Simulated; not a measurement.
Cu Kα1 powder pattern (kinematic, no thermal factors).
2θ (°) (relative intensity): 17.02 (3), 25.48 (10), 25.66 (8), 27.25 (100), 29.56 (8), 34.44 (1), 35.41 (60), 42.19 (43), 42.41 (1), 43.11 (2), 45.80 (1), 46.23 (23), 49.94 (2), 50.03 (7), 50.95 (17), 52.35 (1), 52.73 (7), 55.55 (2), 56.22 (15), 62.16 (2), 64.36 (8), 67.38 (1), 68.23 (14), 69.41 (1), 69.72 (18), 72.70 (6), 72.72 (14), 77.12 (7), 80.00 (9), 82.86 (2), 87.80 (4), 88.49 (4)

The pattern is computed from a structure relaxed with the program, DFT PBE, scalar-relativistic, plane waves, PAW. No spin polarisation. Its elements are Cd, Mg, Te.

Task: Give the structure.

Result: Mg2CdTe3.
Space group P6_3/mmc (No. 194). a = 4.281 Å, b = 4.281 Å, c = 20.816 Å, α = 90.00°, β = 90.00°, γ = 120.00°
```json
{"atom": "Mg", "site": "4e", "symmetry": "3m.", "x": "0.0000", "y": "0.0000", "z": "0.3325"}
{"atom": "Cd", "site": "2a", "symmetry": "-3m.", "x": "0.0000", "y": "0.0000", "z": "0.0000"}
{"atom": "Te", "site": "4f", "symmetry": "3m.", "x": "0.3333", "y": "0.6667", "z": "0.9135"}
{"atom": "Te", "site": "2c", "symmetry": "-6m2", "x": "0.3333", "y": "0.6667", "z": "0.2500"}
```

A pattern alone doesn't exclude other cells with like lines; this is the one computed.

It was reached by relaxing an invented guess, and it needn't be the stable form of this composition.

Wall-clock times with 12 atoms in the input, where recorded: PBE single point, 5.8 min; PBE cell relaxation, 7.8 min. They ran on one thread of Intel Xeon Platinum 8259CL (Skylake/Cascade Lake). The times give a sense of scale, and aren't a controlled comparison. The hosts were shared, and the program was a development build.
